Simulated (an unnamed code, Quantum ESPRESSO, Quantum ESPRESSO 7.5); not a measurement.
# vacuum gap of 5.0 Å between two Co(111) faces: ballistic transmission

Aim: the zero-bias transmission with pwcond for this junction: vacuum gap of 5.0 Å between two Co(111) faces.

Main program and level: Quantum ESPRESSO 7.5; plane-wave DFT, PBEsol, GBRV ultrasoft pseudopotentials (cross-check by the unnamed code with PAW datasets).

**1. Set-up**

The cell holds 12 atoms: 12 Co. Its edges and angles: a = 2.489 Å, b = 2.489 Å, c = 27.355 Å, α = 90.0°, β = 90.0°, γ = 60.0°. It derives from Co. Regions: left lead, 6 atoms (6 Co); right lead, 6 atoms (6 Co). The structure is stacked along c, and the current runs across the ab planes.

**2. Ground state**

One periodic cell holds a stretch of lead, the junction and more lead; the atoms stay as built.

The input, scf.in:

```
&control
  prefix = 'scf'
  outdir = './out'
  pseudo_dir = './pseudo'
  calculation = 'scf'
  tprnfor = .true.
/
&system
  ibrav = 0
  nat = 12
  ntyp = 1
  ecutwfc = 40
  ecutrho = 200
  occupations = 'smearing'
  smearing = 'mv'
  degauss = 0.01
  nspin = 2
  starting_magnetization(1) = 0.28
/
&electrons
  conv_thr = 1e-07
  mixing_beta = 0.25
  electron_maxstep = 120
  mixing_mode = 'local-TF'
/
ATOMIC_SPECIES
  Co  58.9332  co_pbesol_v1.2.uspp.F.UPF
CELL_PARAMETERS angstrom
  2.48901586977665 0.00000000000000 0.00000000000000
  1.24450793488832 2.15555097364920 0.00000000000000
  0.00000000000000 0.00000000000000 27.35500242302231
ATOMIC_POSITIONS crystal
  Co  0.000000000000 0.000000000000 0.000000000000
  Co  0.333333333000 0.333333333000 0.074292552277
  Co  0.666666667000 0.666666667000 0.148585104554
  Co  0.000000000000 0.000000000000 0.222877656831
  Co  0.333333333000 0.333333333000 0.297170209108
  Co  0.666666667000 0.666666667000 0.371462761385
  Co  0.000000000000 0.000000000000 0.554244686339
  Co  0.333333333000 0.333333333000 0.628537238615
  Co  0.666666667000 0.666666667000 0.702829790892
  Co  0.000000000000 0.000000000000 0.777122343169
  Co  0.333333333000 0.333333333000 0.851414895446
  Co  0.666666667000 0.666666667000 0.925707447723
K_POINTS automatic
  11 11 1 0 0 0
```

Started as:

```console
> OMP_NUM_THREADS=1 mpirun -n 4 pw.x -nk 4 -in scf.in > scf.out
```

The log of the run:

```text
Program PWSCF v.7.5 starts
[citation notice left out]

     Parallel version (MPI & OpenMP), running on       4 processor cores
     Number of MPI processes:                 4
     Threads/MPI process:                     1

     MPI processes distributed on     1 nodes
[...]
Current dimensions of program PWSCF are:
     Max number of different atomic species (ntypx) = 10
     Max number of k-points (npk) =  40000
     Max angular momentum in pseudopotentials (lmaxx) =  4
     Message from routine setup:
     using ibrav=0 with symmetry is DISCOURAGED, use correct ibrav instead

     K-points division:     npool     =       4
     Subspace diagonalization in iterative solution of the eigenvalue problem:
     a serial algorithm will be used

     G-vector sticks info
     --------------------
     sticks:   dense  smooth     PW     G-vecs:    dense   smooth      PW
     Sum         313     253     85                47441    34001    6625

     Using Slab Decomposition

     bravais-lattice index     =            0
     lattice parameter (alat)  =       4.7036  a.u.
     unit-cell volume          =     990.4198 (a.u.)^3
     number of atoms/cell      =           12
     number of atomic types    =            1
     number of electrons       =       204.00
     number of Kohn-Sham states=          122
     kinetic-energy cutoff     =      40.0000  Ry
     charge density cutoff     =     200.0000  Ry
     scf convergence threshold =      1.0E-07
     mixing beta               =       0.2500
     number of iterations used =            8  local-TF  mixing
     Exchange-correlation= SLA  PW   PSX  PSC
                           (   1   4  10   8   0   0   0)

     celldm(1)=   4.703558  celldm(2)=   0.000000  celldm(3)=   0.000000
     celldm(4)=   0.000000  celldm(5)=   0.000000  celldm(6)=   0.000000

     crystal axes: (cart. coord. in units of alat)
               a(1) = (   1.000000   0.000000   0.000000 )
               a(2) = (   0.500000   0.866025   0.000000 )
               a(3) = (   0.000000   0.000000  10.990288 )

     reciprocal axes: (cart. coord. in units 2 pi/alat)
               b(1) = (  1.000000 -0.577350  0.000000 )
               b(2) = (  0.000000  1.154701  0.000000 )
               b(3) = (  0.000000  0.000000  0.090989 )

     PseudoPot. # 1 for Co read from file:
     ./pseudo/co_pbesol_v1.2.uspp.F.UPF
     Pseudo is Ultrasoft + core correction, Zval = 17.0
     Generated by new atomic code, or converted to UPF format
     Using radial grid of  863 points,  6 beta functions with:
                l(1) =   0
                l(2) =   0
                l(3) =   1
                l(4) =   1
                l(5) =   2
                l(6) =   2
     Q(r) pseudized with  8 coefficients,  rinner =    1.200   1.200   1.200
                                                       1.200   1.200

     atomic species   valence    mass     pseudopotential
     Co               17.00    58.93320     Co( 1.00)

     Starting magnetic structure
     atomic species   magnetization
     Co              0.280

      6 Sym. Ops. (no inversion) found

   Cartesian axes

     site n.     atom                  positions (alat units)
         1        Co     tau(   1) = (   0.0000000   0.0000000   0.0000000  )
         2        Co     tau(   2) = (   0.5000000   0.2886751   0.8164966  )
         3        Co     tau(   3) = (   1.0000000   0.5773503   1.6329932  )
         4        Co     tau(   4) = (   0.0000000   0.0000000   2.4494897  )
         5        Co     tau(   5) = (   0.5000000   0.2886751   3.2659863  )
         6        Co     tau(   6) = (   1.0000000   0.5773503   4.0824829  )
         7        Co     tau(   7) = (   0.0000000   0.0000000   6.0913090  )
         8        Co     tau(   8) = (   0.5000000   0.2886751   6.9078056  )
         9        Co     tau(   9) = (   1.0000000   0.5773503   7.7243021  )
        10        Co     tau(  10) = (   0.0000000   0.0000000   8.5407987  )
        11        Co     tau(  11) = (   0.5000000   0.2886751   9.3572953  )
        12        Co     tau(  12) = (   1.0000000   0.5773503  10.1737919  )

     number of k points=    16  Marzari-Vanderbilt smearing, width (Ry)=  0.0100
                       cart. coord. in units 2pi/alat
        k(    1) = (   0.0000000   0.0000000   0.0000000), wk =   0.0082645
        k(    2) = (   0.0000000   0.1049728   0.0000000), wk =   0.0495868
        k(    3) = (   0.0000000   0.2099456   0.0000000), wk =   0.0495868
        k(    4) = (   0.0000000   0.3149183   0.0000000), wk =   0.0495868
        k(    5) = (   0.0000000   0.4198911   0.0000000), wk =   0.0495868
        k(    6) = (   0.0000000   0.5248639   0.0000000), wk =   0.0495868
        k(    7) = (   0.0909091   0.1574592   0.0000000), wk =   0.0495868
        k(    8) = (   0.0909091   0.2624319   0.0000000), wk =   0.0991736
        k(    9) = (   0.0909091   0.3674047   0.0000000), wk =   0.0991736
        k(   10) = (   0.0909091   0.4723775   0.0000000), wk =   0.0991736
[...]
k(   16) = (   0.2727273  -0.5773503   0.0000000), wk =   0.0495868

     Dense  grid:    47441 G-vectors     FFT dimensions: (  24,  24, 240)

     Smooth grid:    34001 G-vectors     FFT dimensions: (  20,  20, 216)

     Estimated max dynamical RAM per process >     185.22 MB

     Estimated total dynamical RAM >     671.39 MB

     Check: negative core charge=   -0.000058
     Generating pointlists ...
     new r_m :   0.4125 (alat units)  1.9402 (a.u.) for type    1

     Initial potential from superposition of free atoms

     starting charge     191.9999, renormalised to     204.0000
     Starting wfcs are  156 randomized atomic wfcs

     total cpu time spent up to now is        4.3 secs

     per-process dynamical memory:   136.4 Mb

     Self-consistent Calculation

     iteration #  1     ecut=    40.00 Ry     beta= 0.25
     Davidson diagonalization with overlap
     ethr =  1.00E-02,  avg # of iterations =  3.8

     total cpu time spent up to now is       18.0 secs

     total energy              =   -3582.35503887 Ry
     estimated scf accuracy    <     109.86385412 Ry

     total magnetization       =    26.03 Bohr mag/cell
     absolute magnetization    =    27.06 Bohr mag/cell

     iteration #  2     ecut=    40.00 Ry     beta= 0.25
[...]
total energy              =   -3572.67856212 Ry
     estimated scf accuracy    <      36.67120286 Ry

     total magnetization       =    28.28 Bohr mag/cell
[...]
-43.6459 -43.6085 -43.5748 -43.5454 -43.5168 -43.5011 -43.5010 -43.4938
   -43.4904 -43.4893 -43.4893 -43.4861 -43.4816 -43.4790 -43.4779 -43.4693
   -43.4675 -43.4640 -43.4592 -43.4537 -43.4494 -43.4489 -43.4478 -43.4431
   -43.4396 -43.4344 -43.4338 -43.4326 -43.3608 -43.3608 -43.3470 -43.3470
     6.9745   7.1618   7.4636   7.8798   8.3807   8.9557   9.5121  10.0246
    10.3624  10.5610  10.6345  10.6576  12.5044  12.5508  12.5891  12.6559
    12.7209  12.7480  12.7710  12.7887  12.8455  12.8601  12.9249  12.9679
    13.0112  13.0285  13.0448  13.0584  13.0603  13.0772  13.1090  13.1221
    13.1292  13.1407  13.1719  13.1817  13.2022  13.2101  13.2409  13.2732
    13.2799  13.2840  13.3002  13.4099  13.4140  13.4942  13.7715  13.8772
    13.8786  13.9356  13.9545  13.9932  14.0417  14.0533  14.1178  14.1304
    14.1758  14.1824  14.2433  14.2708  14.3574  14.4981  14.5081  14.6403
    14.7109  14.7730  14.8794  14.9496  15.0248  15.5102  15.8264  16.5537
    16.7582  21.9340

          k = 0.0000 0.2099 0.0000 (  4230 PWs)   bands (ev):

   -80.2340 -80.2340 -80.2203 -80.2168 -80.2080 -80.1988 -80.1893 -80.1804
   -80.1770 -80.1754 -80.1278 -80.1278 -43.7138 -43.7110 -43.6945 -43.6732
   -43.6448 -43.6186 -43.5952 -43.5730 -43.5534 -43.5426 -43.5414 -43.5339
   -43.5294 -43.5261 -43.5140 -43.5100 -43.5034 -43.5033 -43.4969 -43.4943
   -43.4924 -43.4862 -43.4829 -43.4804 -43.4717 -43.4679 -43.4601 -43.4534
   -43.4499 -43.4447 -43.4437 -43.4407 -43.4087 -43.4087 -43.3591 -43.3591
     7.8035   7.9783   8.2594   8.6455   9.1086   9.6356  10.1433  10.6028
    10.9035  11.0636  11.1404  11.1496  12.0850  12.1672  12.2583  12.3147
    12.3501  12.3906  12.4516  12.4863  12.5837  12.6039  12.6746  12.7469
    12.8918  12.9214  12.9666  13.0212  13.0407  13.1182  13.1531  13.2023
    13.2111  13.2407  13.2713  13.3233  13.3664  13.3712  13.4025  13.4305
    13.4512  13.4899  13.5101  13.5134  13.5859  13.6145  13.6438  13.6568
    13.7280  13.7497  13.8169  13.8878  13.9164  14.0221  14.0665  14.1260
    14.2189  14.2589  14.2976  14.3890  14.4975  14.5175  14.6594  14.7955
    14.9002  14.9053  14.9778  15.3039  15.8255  16.5715  17.0775  18.1617
    18.2176  22.4214

          k = 0.0000 0.3149 0.0000 (  4216 PWs)   bands (ev):

   -80.2226 -80.2226 -80.2065 -80.2040 -80.1964 -80.1889 -80.1809 -80.1730
   -80.1699 -80.1691 -80.1184 -80.1184 -43.6910 -43.6891 -43.6763 -43.6646
   -43.6597 -43.6564 -43.6464 -43.6312 -43.6149 -43.6048 -43.5925 -43.5876
   -43.5775 -43.5645 -43.5492 -43.5348 -43.5239 -43.5219 -43.5216 -43.5163
   -43.5142 -43.5110 -43.5005 -43.5003 -43.4879 -43.4838 -43.4750 -43.4720
   -43.4646 -43.4638 -43.4593 -43.4583 -43.4567 -43.4517 -43.3749 -43.3749
     9.0162   9.1549   9.3739   9.6648  10.0002  10.3581  10.6880  10.9739
    11.2120  11.4107  11.5560  11.6235  11.6431  11.7020  11.7863  11.8879
    12.0163  12.1629  12.2984  12.3707  12.4597  12.4809  12.5758  12.6528
    12.6745  12.8229  12.9553  13.0551  13.1277  13.1661  13.1755  13.2079
    13.2369  13.2877  13.2985  13.3369  13.3647  13.4518  13.4653  13.5640
    13.6054  13.7188  13.8018  13.8852  13.9761  14.0091  14.0189  14.0678
    14.0992  14.1452  14.1606  14.2123  14.2170  14.2689  14.3106  14.3455
    14.3956  14.4541  14.4732  14.5006  14.5637  14.6860  14.8222  14.8352
    14.9363  15.0123  15.4058  16.0247  16.7652  17.7202  18.4544  19.7705
    20.0301  23.0206

          k = 0.0000 0.4199 0.0000 (  4246 PWs)   bands (ev):

   -80.2121 -80.2121 -80.1929 -80.1914 -80.1853 -80.1798 -80.1737 -80.1672
   -80.1636 -80.1635 -80.1098 -80.1098 -43.7107 -43.7098 -43.7023 -43.6992
   -43.6903 -43.6896 -43.6767 -43.6737 -43.6630 -43.6496 -43.6346 -43.6249
   -43.5972 -43.5734 -43.5553 -43.5515 -43.5460 -43.5390 -43.5384 -43.5336
   -43.5319 -43.5277 -43.5200 -43.5165 -43.5119 -43.5035 -43.5028 -43.4891
   -43.4889 -43.4769 -43.4761 -43.4710 -43.4689 -43.4650 -43.3894 -43.3894
    10.1333  10.2234  10.3451  10.4469  10.4999  10.5854  10.7168  10.8867
    11.0851  11.2739  11.2972  11.3446  11.4288  11.5041  11.5603  11.6213
    11.7417  11.9220  12.1157  12.3352  12.5655  12.7502  12.8351  12.9121
    12.9497  12.9593  13.0003  13.0300  13.0783  13.1000  13.1768  13.2165
    13.3501  13.3739  13.4279  13.5685  13.6798  13.7833  13.9696  13.9962
    14.1208  14.1912  14.2510  14.3570  14.4456  14.4933  14.6008  14.6117
    14.6352  14.6415  14.6622  14.6934  14.7180  14.7410  14.7559  14.7671
    14.7850  14.8019  14.8369  14.9015  14.9390  14.9920  15.0115  15.0428
    15.0621  15.3921  16.1263  16.9465  17.8661  18.8933  19.8662  21.0438
    22.0084  22.7757

          k = 0.0000 0.5249 0.0000 (  4252 PWs)   bands (ev):

   -80.2059 -80.2059 -80.1838 -80.1831 -80.1782 -80.1746 -80.1701 -80.1650
   -80.1601 -80.1601 -80.1046 -80.1046 -43.7447 -43.7432 -43.7351 -43.7246
   -43.7209 -43.7117 -43.7092 -43.6994 -43.6959 -43.6892 -43.6242 -43.6237
   -43.5758 -43.5672 -43.5624 -43.5552 -43.5492 -43.5484 -43.5450 -43.5436
   -43.5423 -43.5412 -43.5375 -43.5328 -43.5259 -43.5189 -43.5117 -43.5000
   -43.4971 -43.4852 -43.4847 -43.4786 -43.4762 -43.4733 -43.3980 -43.3980
    10.4781  10.4890  10.5628  10.5854  10.6850  10.7452  10.8385  10.9313
    10.9930  11.0868  11.1524  11.1540  11.2592  11.3279  11.3737  11.4230
    11.5954  11.8103  12.0556  12.3159  12.5406  12.7051  12.8172  12.8847
    12.9341  13.0072  13.0104  13.0788  13.1375  13.2487  13.3103  13.3234
    13.5260  13.6131  13.7233  13.7693  14.0188  14.0233  14.2034  14.2589
    14.4481  14.4753  14.6579  14.7235  14.7856  14.8111  14.8564  14.9152
    14.9234  14.9358  14.9491  14.9689  14.9952  15.0213  15.0485  15.0572
    15.0863  15.1214  15.1421  15.1616  15.3018  15.8069  16.2833  16.6636
    16.9154  17.0560  17.3089  17.8229  18.3678  18.9197  19.2992  19.5361
    21.8866  22.0404

[...]
the Fermi energy is    15.8435 ev

!    total energy              =   -3579.12113290 Ry
     estimated scf accuracy    <       0.00000007 Ry
     smearing contrib. (-TS)   =      -0.00132806 Ry
     internal energy E=F+TS    =   -3579.11980484 Ry

     The total energy is F=E-TS. E is the sum of the following terms:
     one-electron contribution =   -4750.70056375 Ry
     hartree contribution      =    2485.93623812 Ry
     xc contribution           =    -387.87937595 Ry
     ewald contribution        =    -926.47610326 Ry

     total magnetization       =    19.98 Bohr mag/cell
     absolute magnetization    =    21.92 Bohr mag/cell

     convergence has been achieved in  19 iterations

     Forces acting on atoms (cartesian axes, Ry/au):

     atom    1 type  1   force =     0.00000000    0.00000000    0.00208723
     atom    2 type  1   force =     0.00000000    0.00000000   -0.00237696
     atom    3 type  1   force =     0.00000000    0.00000000    0.00304936
     atom    4 type  1   force =     0.00000000    0.00000000   -0.00657008
     atom    5 type  1   force =     0.00000000    0.00000000    0.01775464
     atom    6 type  1   force =     0.00000000    0.00000000   -0.02506964
     atom    7 type  1   force =     0.00000000    0.00000000    0.02505975
     atom    8 type  1   force =     0.00000000    0.00000000   -0.01775935
     atom    9 type  1   force =     0.00000000    0.00000000    0.00656575
     atom   10 type  1   force =     0.00000000    0.00000000   -0.00302149
     atom   11 type  1   force =     0.00000000    0.00000000    0.00238645
     atom   12 type  1   force =     0.00000000    0.00000000   -0.00210566

     Total force =     0.044855     Total SCF correction =     0.002782

[...]
=------------------------------------------------------------------------------=
   JOB DONE.
=------------------------------------------------------------------------------=
```

Elapsed: 3.1 min, on 4 MPI ranks of Arm Neoverse V1, shared host; peak memory 0.81 GiB; 12 min of CPU time.

Read from the output:

```
free energy            : -48696.4238 eV
Fermi energy           : 15.84 eV
magnetization          : 19.98 μB
absolute magnetization : 21.92 μB
```

The program's own clock; routines nest. Time by routine:

```csv
routine,wall time (s),calls
PWSCF,187,1
electrons,180.9,1
c_bands,159.3,19
cegterg,142.9,152
h_psi,68.6,512
fftw,42.39,100846
vloc_psi,39.7,512
calbec,22.09,696
sum_band,17.21,19
h_psi:calbec,14.35,512
add_vuspsi,14.32,512
s_psi,14.28,512
cdiaghg,9.11,504
init_run,4.22,1
```

The run needed 19 iterations to bring the estimated error under 1e-07 Ry; the largest force on any atom, held or free, is 0.64 eV/Å. The cell keeps a moment of 20.0 μB.

(Continued in part 2 of 4.)

[Logs are printed without paths, hosts, clocks, repeated set-up lines and the standing remarks that a program may print on its own settings, such as how far it seeks lower states.]

[Hosts, paths, dates, database ids (printed as entryN), source tags and the programs' standing remarks are cut or masked in the printed files.]

[Maps of the electrostatic potential energy from the unnamed code leave out the sawtooth potential of an applied field or a dipole correction, so their vacuum need not be flat; planar profiles and work functions include it.]
